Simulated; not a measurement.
input.yaml

```yaml
crystal:
  lattice:
    - [2.477279036, 0.0, 0.0]
    - [0.0, 2.477279036, 0.0]
    - [0.0, 0.0, 2.477279036]
  atoms:
    - { symbol: Ir, position: [0.0, 0.0, 0.0] }
hamiltonian:
  xc: rpbe
  pseudopotentials:
    kind: paw
    paw:
      Ir: "pseudopotentials/Ir.paw"
basis:
  ecutwfc: 420
  fft_grid_basis: typed
kpoints:
  mp_grid: { grid: [14, 14, 14], shift: [0, 0, 0] }
magnetization:
  spin_polarized: false
scf:
  occupations: { method: fermi_dirac, width: 0.1 }
  lower_state_search: "off"
output:
  stress: true
```

Terminal output

```
Engine: dft, aarch64-unknown-linux-gnu
Pseudopotentials: kind: paw
Pseudopotential: Ir, paw, valence charge 17, recommended cutoff 420 eV (normal) 
Functional definition: RPBE
  parameter kappa = 0.804
  parameter beta = 0.06672455060314922
  exchange = rpbe_x(kappa = kappa, mu = beta*pi^2/3)
  correlation = pbe_c(beta = beta)
Crystal: 1 atoms, lattice volume = 15.203 Å³
Basis set: ecut = 420 eV, 305 PW (Γ)
Bands: 13, of which v1, the nominal top of the filled ones, is band 9 counted from 1 (8 counted from 0)
Symmetry: 48 space group operations
Space group: Pm-3m (ITA 221), of the structure as read, at distance tolerance 2.5e-5 Å
k-points: 120 of 2744
Non-local potential: Ir, projectors of the file, l = 0: 3, l = 1: 2, l = 2: 2, l = 3: 1
PAW form: soft (Blöchl's): semilocal exchange-correlation on the pseudo side does not see the compensation charge
PAW frozen core: Ir, regenerated for the run's functional, and the local potential with it (the file was generated under x = pbe(κ = 0.804, μ = 0.2195149727645171), c = pbe(β = 0.06672455060314922))
PAW one-centre angular grid: Ir, 590 points (default); XC on 64 Gauss nodes
Initial density: superposition of atomic densities (neutral atoms: chi_scale 0, normalization atom), corrected by the library's trained network
Initial wavefunctions: pseudopotential atomic-orbital guess
Functional: x = rpbe, c = pbe(β = 0.06672455060314922)
SCF iter   1: F=—  HF=-11947.587628 eV  |F-HF|=—  |Δ(HF+E_count)|=         —  Δρ=3.45e-3  dr2=6.72e-4  ethr=1.77e-3  ⟨swp⟩=5.0  Hψ=8270  notcnv=0
SCF iter   2: F=—  HF=-11947.587869 eV  |F-HF|=—  |Δ(HF+E_count)|=   2.40e-4  Δρ=2.10e-3  dr2=2.67e-4  ethr=3.95e-6  ⟨swp⟩=2.0  Hψ=2894  notcnv=0
SCF iter   3: F=—  HF=-11947.588165 eV  |F-HF|=—  |Δ(HF+E_count)|=   2.96e-4  Δρ=1.83e-4  dr2=2.02e-6  ethr=1.57e-6  ⟨swp⟩=2.1  Hψ=1965  notcnv=0
SCF iter   4: F=—  HF=-11947.588165 eV  |F-HF|=—  |Δ(HF+E_count)|=   5.76e-8  Δρ=6.36e-5  dr2=4.75e-7  ethr=1.19e-8  ⟨swp⟩=2.0  Hψ=2529  notcnv=0
iter 5 did not close the SCF: its close was put off for the readings that it lacked (scf_convergence_deferred on its scf_iter line)
SCF iter   5: F=-11947.588165 eV  HF=-11947.588165 eV  |F-HF|=3.29e-8  |Δ(HF+E_count)|=   3.15e-8  Δρ=1.86e-5  dr2=4.47e-8  ethr=2.79e-9  ⟨swp⟩=2.3  Hψ=2349  notcnv=0
SCF iter   6: F=-11947.588165 eV  HF=-11947.588165 eV  |F-HF|=5.98e-10  |Δ(HF+E_count)|=   1.56e-8  Δρ=3.27e-6  dr2=1.32e-9  ethr=2.63e-10  ⟨swp⟩=2.0  Hψ=4910  notcnv=0
SCF 1 converged in 6 iterations: F = -11947.588165 eV  dr2 = 1.32e-9
SCF converged after 6 iterations
Free energy (F): -11947.588165 eV
Harris-Foulkes:  -11947.588165 eV  (|F-HF|=5.98e-10)
Internal energy: -11947.548508 eV  (E = F + TS)
E sigma→0 (E₀):  -11947.568336 eV
Entropy (-TS):   -0.039657 eV (-39.657 meV/atom)
Fermi energy:    23.524020 eV
--- Per-component energies (eV) ---
  E_band       = -114.633067
  E_kinetic    = 626.386693
  E_local      = -1235.164368  (includes V_loc(G=0)·N_el)
  E_nonlocal   = 74.229034
  E_hartree    = 476.460138
  E_xc         = -268.620034
  E_vxc        = -300.569797  (∫ρ·V_xc dr)
  E_paw        = -9237.668322  (= ΣΔE_a)
  E_vpaw       = -232.436439  (= ΣTr[D̂ρ^β])
  E_aug_tail   = 0.000067  (compensation charges beyond the density's cutoff)
  E_ewald      = -2383.140195
  E_core_change = -0.031522  (= ΣΔE_core)
  E_smearing   = -0.039657  (= −TS)
  E_closure    = -0.000000  (closes the sum)
  Σ components = -11947.588165   (vs F -11947.588165, Δ=0.00e0)
--- Stress (GPa, compression-positive) ---
       39.892459       0.000000       0.000000
        0.000000      39.892459       0.000000
        0.000000       0.000000      39.892459
  P = ⅓ Tr σ = 39.8925 GPa (398.925 kbar)
```

The RPBE equation of state behind this took 0.78 s on 2 threads (processor not recorded). The program was a development build.
